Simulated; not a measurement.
CuO:

```
Cu O
1.0
     2.55255    0.00000    0.00000
     0.00000    2.55255    0.00000
     0.00000    0.00000    2.55255
Cu O
1 1
Direct
  0.00000 0.00000 0.00000
  0.50000 0.50000 0.50000
```

Measurements of this composition are mostly on another form, of space group No. 15.

```yaml
Program: an electronic-structure code
Task: relaxation of cell and atoms
Functional: PBE
Potentials_or_basis: built-in PAW
Cutoff: "420 eV (not typed: the program's choice for these potentials)"
k_mesh: 10 × 10 × 10
Occupations: fermi-dirac, width 0.05 eV
Spin: no spin polarisation
Hubbard_terms: Cu d U = 4 eV
```

At the start: volume 8.32 Å³/atom.

Task: Where does the relaxation end?

Result: It ends after 9 steps and the volume is 9.31 Å³/atom (+12.0 %); space group Pm-3m (No. 221, to 0.05 Å).

Step by step:
| step | energy change (eV) | largest force (eV/Å) | volume (Å³) |
| --- | --- | --- | --- |
| 1 | 0.0000 | 0.0000 | 16.63 |
| 2 | -0.0848 | 0.0000 | 17.46 |
| 3 | -0.1159 | 0.0000 | 18.34 |
| 4 | -0.1160 | 0.0000 | 18.49 |
| 5 | -0.1159 | 0.0000 | 18.51 |
| 6 | -0.1307 | 0.0000 | 18.51 |
| 7 | -0.1306 | 0.0000 | 18.62 |
| 8 | -0.1305 | 0.0000 | 18.63 |
| 9 | -0.1311 | 0.0000 | 18.63 |

Final structure:
```yaml
crystal:
  lattice:
    - [2.65082, 0.00000, 0.00000]
    - [0.00000, 2.65082, 0.00000]
    - [0.00000, 0.00000, 2.65082]
  atoms:
    - { symbol: Cu, position: [0.00000, 0.00000, 0.00000] }
    - { symbol: O, position: [0.50000, 0.50000, 0.50000] }
```

Caveat: the plane-wave basis is chosen anew once the cell has moved, so the energies of steps on either side of that aren't comparable; the pressure holds a Pulay correction of +0.7 GPa for the finite cutoff; an odd number of electrons without spin polarisation forces a metal; a magnetic or distorted state may lie lower; the run has no spin polarisation; U without spin polarisation on a metal has little footing.

Cost: the PBE+U cell relaxation behind this (2 atoms in its input) took 7.6 s (wall time) on 2 threads of Arm Neoverse V2, with a peak memory of 0.3 GiB. The command was `dft run input.yaml --threads 2 --pin off --max-ram 5632MiB --backend cpu --events-out ev --progress --plain --runs-dir out`. The host was shared, so the time is rough. The program was a development build.
